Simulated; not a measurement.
**HgF2, one geometry under several settings**

System: HgF2 in a typed cell, space group Fm-3m, 6 atoms, 15.03 Å³ an atom.

```
CELL_PARAMETERS angstrom
0.00000 5.65000 5.65000
2.82500 0.00000 2.82500
2.82500 0.00000 -2.82500
ATOMIC_POSITIONS crystal
Hg 0.00000 0.00000 0.00000
F 0.25000 0.25000 0.25000
F 0.75000 0.75000 0.75000
Hg 0.50000 0.00000 0.00000
F 0.75000 0.25000 0.25000
F 0.25000 0.75000 0.75000
```

DFT with all electrons, LAPW (development build of 0.2); PBE, scalar-relativistic, point nuclei, basis target 0.25 meV an atom. Sampling: 2×4×4 Γ-centred k-points, fixed occupations. No spin polarisation. With so few k-points the values aren't converged over the zone. Atoms are numbered as listed.

All forces vanish by symmetry or stay under 0.004 eV/Å.

Pressure -0.32 GPa; stress xx yy zz yz xz xy (GPa, compression positive): -0.32 -0.32 -0.32 0.00 0.00 0.00.

(1) Against the first run, what changes with Dirac core shells (Hg 2p 3d 3p 4d 4p) and a basis target of 0.025 meV?

Answers

(1) The pressure goes from -0.32 to -0.29 GPa (+0.027).

Cost: of two timed runs behind this (PBE single point; inputs of 6 atoms), the shorter needed 23 s of wall time and the longer 1.7 min, on one thread (processor not recorded). Launch command: `dft run in.yaml --backend cpu --pin off --plain --threads 1 --events-out e.ndjson --runs-dir o`. The hosts were shared with other jobs, which can slow a run.
